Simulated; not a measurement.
**Structure search for La2NbO3**

All numbers below come from DFT PBE, scalar-relativistic, plane waves, PAW. All cells share a 420 eV cutoff and Γ-centred k meshes spaced at most about 0.3 Å⁻¹ (about 0.25 or finer for metals, 2π included). Spin is collinear in cells that carry moments; the others ran without spin or lost their moments.

Formation energies are uncorrected and refer to the elements' standard structures at the same level (O₂ as a molecule).

All energies are static (0 K, no zero-point motion). The comparison covers the computed candidates alone. In P-4m2, R-3m an odd number of electrons in the primitive cell allows no gap without spin; a larger cell or a magnetic state could open one. A magnetic state wasn't ruled out in cells without spin, among them P-4m2, R-3m. The magnetic state reached may not be the lowest.

Invented guesses were relaxed alike, and ends that match in structure, energy and magnetic state were merged. ΔE counts from the first row. Coordination counts O atoms around La and Nb (those within 1.25 times the shortest such distance or 1.15 times the sum of covalent radii, 1.27 where that leaves under three; a plus sign parts nearer from farther groups; the shortest distance is added where it exceeds 1.18 times the sum of covalent radii; a slash parts the counts of unlike sites). The ends were matched against large subsets of the Crystallography Open Database and the Materials Project, so a missing match doesn't prove that a structure is unreported.

```
#           reached from  type and space group  atoms  Å³/atom               coordination  ΔE (meV/atom)  gap on mesh (eV)           moments  in databases
1  Hf2CuSb3 type (P-4m2)       P-4m2 (No. 115)      6     16.8                 La 5, Nb 4              0              0.00              none      no match
2   Li2ZnCu3 type (R-3m)        R-3m (No. 166)      6     15.9                 La 3, Nb 6            256              0.00              none      no match
3   YB2Ru3 type (P6/mmm)      P6/mmm (No. 191)      6     19.5     La 6, Nb 12 from 3.6 Å            287              0.00  parallel, 2.8 μB      no match
4            random cell       P-6m2 (No. 187)      6     21.0  La 3/2+3, Nb 6 from 2.9 Å           2269              0.00  parallel, 2.0 μB      no match
```

The lowest: Space group P-4m2 (No. 115), tetragonal, a = 3.282 Å, c = 9.372 Å. La is surrounded by 4 O at 2.42 Å, 1 O at 2.56 Å, 4 La at 3.28 Å, 2 Nb at 3.48 Å and 2 O at 3.48 Å; Nb has 4 O at 2.32 Å, 4 Nb at 3.28 Å and 4 La at 3.48 Å; O on a site of symmetry -4m2 is surrounded by 4 Nb at 2.32 Å; O on a site of symmetry 2mm is surrounded by 4 La at 2.42 Å and 1 La at 2.56 Å. Its energy over the elements is −2.08 eV/atom. A negative formation energy is needed for stability but isn't enough: competing phases decide. An observed structure of this formula, if there is one, may be missing.

```xyz
6
Lattice="3.2824 0.0000 0.0000 0.0000 3.2824 0.0000 0.0000 0.0000 9.3716" Properties=species:S:1:pos:R:3 pbc="T T T"
La    0.0000    1.6412    6.3017
La    1.6412    0.0000    3.0699
Nb    0.0000    0.0000    0.0000
O     1.6412    1.6412    0.0000
O     0.0000    1.6412    3.7388
O     1.6412    0.0000    5.6328
```

The second: Space group R-3m (No. 166), trigonal, a = 5.707 Å, c = 10.155 Å. Around La lie 3 O at 2.32 Å, 4 Nb at 3.30–3.33 Å, 4 La at 3.30–3.49 Å and 6 O at 3.34 Å; Nb has 6 O at 2.36 Å and 8 La at 3.30–3.33 Å; O is surrounded by 2 La at 2.32 Å and 2 Nb at 2.36 Å. Counting O atoms around La and Nb, the first has La 5, Nb 4 and the second has La 3, Nb 6. Cells relaxed within their symmetry can be saddle points. Some types were kept out of the candidates beforehand, so the set may lack a known form.
